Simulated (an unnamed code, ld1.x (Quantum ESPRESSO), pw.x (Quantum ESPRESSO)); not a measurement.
Equation-of-state test of one RRKJ potential (strontium)

ld1.x (Quantum ESPRESSO) 7.5 input, shortened:

```
&input
   title='Sr', zed=38., rel=1, dft='PBE', iswitch=3,
   config='[Kr] 4d0 5s2 5p0'
 /
 &inputp
   pseudotype=2, tm=.false., lloc=0,
   nlcc=.false.
 /
3
5P  2  1   0.00   0.00  4.20  4.20  0.0
4D  3  2   0.00   0.00  3.55  3.55  0.0
5S  1  0   2.00   0.00  3.90  3.90  0.0
 &test
   configts(1)='4d0 5s2 5p0'
 /
```

Crystal test: bcc Sr in pw.x 7.5, no spin, 10³ k-points, Fermi–Dirac smearing 0.01 Ry, cutoffs 35/140 Ry. The reference is all-electron LAPW (unnamed code) with the same functional, mesh and smearing; V0 and B0 come from Birch–Murnaghan fits to the pressures at five volumes. Errors are pseudo minus all-electron; Δ is the rms difference of the E(V) curves that follow from these fits, minima aligned, over ±6 % about the mean V0. Mesh and smearing are coarse, so the numbers serve the comparison and aren't converged zero-temperature values; the lattice is a test structure that the element need not adopt.

All-electron: a0 = 4.780 Å (V0 = 54.61 Å³/atom), B0 = 11.4 GPa.

**Question.** How far does the potential miss the all-electron equation of state?

**Answer.** mean pressure error (GPa): -0.33; a0 (Å): 4.727; a0 error (%): -1.11; B0 error (%): -12.1; Δ (meV/atom): 4.3. The largest radius (4.20 bohr) exceeds half the bond length (3.91 bohr), so the spheres overlap, which is one possible source of error among others. This is a poor potential for the solid.

| V (Å³/atom) | P all-electron (GPa) | P pseudo (GPa) |
| --- | --- | --- |
| 51.857 | 0.64 | 0.19 |
| 53.221 | 0.31 | -0.08 |
| 54.586 | 0.01 | -0.32 |
| 55.951 | -0.27 | -0.53 |
| 57.315 | -0.51 | -0.73 |

**Question.** At the middle volume, how do free energy and pressure move when the wave cutoff is lowered (ecutrho kept at four times it)?

**Answer.**

```json
{"cutoff (Ry)": "16", "shift of F (meV/atom)": "+0.8", "shift of P (GPa)": "+0.00"}
{"cutoff (Ry)": "21", "shift of F (meV/atom)": "+0.2", "shift of P (GPa)": "-0.00"}
{"cutoff (Ry)": "28", "shift of F (meV/atom)": "+0.0", "shift of P (GPa)": "+0.00"}
```

Input at the middle volume:

```
&control
  calculation='scf', prefix='x', pseudo_dir='./', outdir='./tmp', tstress=.true., disk_io='low'
/
&system
  ibrav=0, nat=1, ntyp=1, ecutwfc=35, ecutrho=140, nbnd=8,
  occupations='smearing', smearing='fd', degauss=0.01
/
&electrons
  conv_thr=1e-09, mixing_beta=0.4, electron_maxstep=70
/
ATOMIC_SPECIES
Sr 1.0 Sr.UPF
CELL_PARAMETERS angstrom
  -2.38968373 2.38968373 2.38968373
  2.38968373 -2.38968373 2.38968373
  2.38968373 2.38968373 -2.38968373
ATOMIC_POSITIONS crystal
Sr 0.0000 0.0000 0.0000
K_POINTS automatic
10 10 10 0 0 0
```

```bash
pw.x < Sr.scf.in > Sr.scf.out
```

Lines of the output:

```
Message from routine setup:
     using ibrav=0 with symmetry is DISCOURAGED, use correct ibrav instead
     lattice parameter (alat)  =       7.8217  a.u.
     unit-cell volume          =     368.3646 (a.u.)^3
     number of electrons       =         2.00
     number of Kohn-Sham states=            8
     kinetic-energy cutoff     =      35.0000  Ry
     charge density cutoff     =     140.0000  Ry
     scf convergence threshold =      1.0E-09
     Exchange-correlation= PBE
     number of k points=    47  Fermi-Dirac smearing, width (Ry)=  0.0100
     iteration #  1     ecut=    35.00 Ry     beta= 0.40
     total energy              =      -1.32797146 Ry
     estimated scf accuracy    <       0.00051569 Ry
     iteration #  2     ecut=    35.00 Ry     beta= 0.40
     total energy              =      -1.32862942 Ry
     estimated scf accuracy    <       0.00023359 Ry
     iteration #  3     ecut=    35.00 Ry     beta= 0.40
     total energy              =      -1.32872589 Ry
     estimated scf accuracy    <       0.00000443 Ry
     iteration #  4     ecut=    35.00 Ry     beta= 0.40
     total energy              =      -1.32872859 Ry
     estimated scf accuracy    <       0.00000119 Ry
     iteration #  5     ecut=    35.00 Ry     beta= 0.40
     total energy              =      -1.32872964 Ry
     estimated scf accuracy    <       0.00000012 Ry
     iteration #  6     ecut=    35.00 Ry     beta= 0.40
     total energy              =      -1.32872965 Ry
     estimated scf accuracy    <          5.7E-09 Ry
     iteration #  7     ecut=    35.00 Ry     beta= 0.40
     the Fermi energy is     1.7593 ev
!    total energy              =      -1.32872966 Ry
     estimated scf accuracy    <          7.2E-11 Ry
     smearing contrib. (-TS)   =      -0.00602699 Ry
     The total energy is F=E-TS. E is the sum of the following terms:
     one-electron contribution =       0.94587361 Ry
     hartree contribution      =       0.00209656 Ry
     xc contribution           =      -0.65891187 Ry
     ewald contribution        =      -1.61176096 Ry
     convergence has been achieved in   7 iterations
          total   stress  (Ry/bohr**3)                   (kbar)     P=       -3.16
```

The run at the middle volume (47 k-points, 7 iterations) took about 4.7 s on one core of a shared host (Intel(R) Xeon(R) Platinum 8488C, 192 threads, 372 GiB, load 52).
